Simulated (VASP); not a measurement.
Runs of VASP 6.6.1 on Ni5C2. The cell holds a slab with vacuum, 7 atoms: a = 2.492 Å, b = 2.492 Å, c = 23.336 Å, α = 90.00°, β = 90.00°, γ = 120.00°. The cell was built by a generator and needn't be a form met in nature.

```csv
level,potentials or basis,gap on the mesh (eV),moment (μB),largest force (eV/Å)
PBE+D4,"VASP PAW PBE potentials, release 64 (Ni, C)",none,3.33,0.25
PBE,"VASP PAW PBE potentials, release 64 (Ni, C)",none,3.33,0.17
LDA,"VASP PAW LDA potentials, release 64 (Ni, C)",none,(a),0.74
PBE+TS,"VASP PAW PBE potentials, release 64 (Ni, C)",none,3.33,0.45
PBE+D3(BJ),"VASP PAW PBE potentials, release 64 (Ni, C)",none,3.33,0.25
```

Alike in all rows: task single point; spin collinear, ferromagnetic start; cell as given; k mesh 12 × 12 × 1; cutoff (eV) 520; smearing fermi-dirac 0.05 eV.

Task: Fill in the values left out.

Result: (a) 2.83.

Caveats: atom-pairwise D2, TS and ULG terms overbind metals (some runs).

A gap of «none» marks a metal or a gap under the smearing width.

Time and hardware: 5 timed runs behind this (inputs of 7 atoms) took 5.8 to 7 min of wall time each (median 6.5 min), on one MPI rank of Intel Xeon 6975P-C (Granite Rapids). The hosts were shared, so the times are rough.
